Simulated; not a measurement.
# Ligand exchange: C2H5BrMg + CHF3 → C2H5FMg + CHBrF2

Species: C2H5BrMg `C[CH2][Mg][Br]`, singlet; CHF3 (trifluoromethane) `FC(F)F`, singlet; C2H5FMg `C[CH2][Mg][F]`, singlet; CHBrF2 (bromodifluoromethane) `FC(F)Br`, singlet. The partners trade Br for F: Mg–Br and C–F bonds give way to Mg–F and C–Br.

Shapes, held fixed at every level: PBE0-D4/def2-TZVP. Programs: an electronic-structure code. The zero-point and thermal change to 298 K, harmonic and unscaled (PBE0-D4/def2-TZVP), is -3.9 kJ/mol.

**Question.** Estimate ΔH(298 K) of this reaction.

**Answer.** The highest level, CCSD(T)/def2-TZVPP, gives ΔH(298 K) = +67.8 kJ/mol; the levels span +56.5 to +85.8. The column of differences is taken from that level and isn't an error. No measured value is set beside it here. Relativity is left out for Br unless named. Correlated rows may include outer-core shells of Br, Mg, which these sets cover unevenly. Core time is wall time times threads, on shared x86 and Arm servers, and rough.

```
               level                    kind  ΔH(298 K) (kJ/mol)  less CCSD(T)/def2-TZVPP core time (sum over the molecules)
r2SCAN-D4/def2-TZVPP                meta-GGA               +66.3                     -1.5                               39 s
 B3LYP-D4/def2-TZVPP           global hybrid               +56.5                    -11.3                               35 s
  PBE0-D4/def2-TZVPP           global hybrid               +69.1                     +1.3                               23 s
  wB97X-V/def2-TZVPP  range-separated hybrid               +67.8                      0.0                               63 s
   B2PLYP/def2-TZVPP           double hybrid               +61.5                     -6.3                               42 s
        MP2/def2-SVP     perturbation theory               +82.1                    +14.3                                  –
    CCSD(T)/def2-SVP   coupled cluster or CI               +85.8                    +18.0                               39 s
  CCSD(T)/def2-TZVPP   coupled cluster or CI               +67.8                      0.0                            9.3 min
```

The exchange is clearly endothermic at every level. Magnesium does gain from swapping bromide for the smaller, harder fluoride, whose bond to it is shorter and more ionic, but this doesn't repay the loss of a very strong C–F bond for a much weaker C–Br bond. Trifluoromethane makes that loss especially costly, because fluorines on the same carbon strengthen one another's bonds through lone-pair donation into neighbouring C–F σ* orbitals. A monofluoroalkane would therefore probably resist the exchange less.

Enlarging the basis lowers the CCSD(T) value from +85.8 to +67.8 kJ/mol, whereas MP2 and CCSD(T) lie close together in the small set. The small basis probably underbinds the fluoride-like, electron-rich fluorine on magnesium more than the covalently bound one in trifluoromethane. With so large a basis effect, the exact match of wB97X-V to the highest level is no proof of its accuracy. In ether, coordination and aggregation of the magnesium species could shift the balance, so the gas-phase enthalpy doesn't settle the direction of exchange in a Grignard solution.

Cost: 25 timed runs behind this (inputs of 5 to 9 atoms) took 1.3 s to 1.8 min of wall time each (median 4.5 s), on 2 to 4 threads of various Arm Neoverse and Intel Xeon processors (where recorded). Of these: PBE0-D4/def2-TZVPP single point (3 runs), 1.3 to 2.6 s each; r2SCAN-D4/def2-TZVPP single point (3 runs), 2.6 to 4.5 s each; B3LYP-D4/def2-TZVPP single point (3 runs), 1.7 to 4 s each; wB97X-V/def2-TZVPP single point (3 runs), 3.4 to 7.5 s each; PBE0-D4/def2-TZVP vibrational analysis (4 runs), 11 s to 1.8 min each; CCSD(T)/def2-TZVPP single point (3 runs), 12 to 87 s each. This isn't a like-for-like benchmark. Some hosts were shared with other jobs. The program was a development build.
